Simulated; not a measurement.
The calculation used an electronic-structure code, DFT PBE, scalar-relativistic, plane waves, PAW. Settings: cutoff 420 eV, Γ-centred meshes spaced at most about 0.3 Å⁻¹, and about 0.25 Å⁻¹ or finer for metals (2π included), Gaussian smearing. No spin polarisation.

These are static total energies at zero pressure.

**Question.** Which of these relaxed structures of Os2W is the lowest in energy?
A.

```
CELL_PARAMETERS angstrom
4.36210 0.00000 0.00000
-2.18105 3.77769 0.00000
0.00000 0.00000 2.76158
ATOMIC_POSITIONS crystal
Os 0.33333 0.66667 0.50000
Os 0.66667 0.33333 0.50000
W 0.00000 0.00000 0.00000
```

B.

```
CELL_PARAMETERS angstrom
4.71169 0.00000 0.00000
0.00000 4.71169 0.00000
0.00000 0.00000 4.73283
ATOMIC_POSITIONS crystal
Os 0.25018 0.50000 0.00000
Os 0.74982 0.50000 0.00000
Os 0.50000 0.25018 0.50000
Os 0.50000 0.74982 0.50000
W 0.00000 0.00000 0.25000
W 0.00000 0.00000 0.75000
```

C.

```
CELL_PARAMETERS angstrom
0.00000 3.60023 3.60023
3.60023 0.00000 3.60023
3.60023 3.60023 0.00000
ATOMIC_POSITIONS crystal
Os 0.62500 0.62500 0.62500
Os 0.12500 0.62500 0.62500
Os 0.62500 0.62500 0.12500
Os 0.62500 0.12500 0.62500
W 0.00000 0.00000 0.00000
W 0.25000 0.25000 0.25000
```

D.

```
CELL_PARAMETERS angstrom
0.00000 2.98248 2.98248
2.98248 0.00000 2.98248
2.98248 2.98248 0.00000
ATOMIC_POSITIONS crystal
Os 0.25000 0.25000 0.25000
Os 0.75000 0.75000 0.75000
W 0.00000 0.00000 0.00000
```

**Answer.** A. The next of these, C, lies 275 meV/atom higher. Forms: A P6/mmm; C cubic Laves (C15) type, Fd-3m; D fluorite type, Fm-3m; B P4_2/mmc. Counting all near atoms (those within 1.25 times the shortest distance at each site; a plus sign parts nearer from farther groups): A has Os 11, W 14; C has Os 6+6, W 16; D has Os 4+6, W 8; B has Os 2+8, W 2+8. All come from invented guesses. Even the lowest of the cells shown lies +0.18 eV/atom against the elements.

Spin–orbit coupling, which can matter for Os and W, is left out. Cells relaxed within their symmetry can be saddle points. Some candidate types were left out of the draw beforehand, so a known form may be missing.
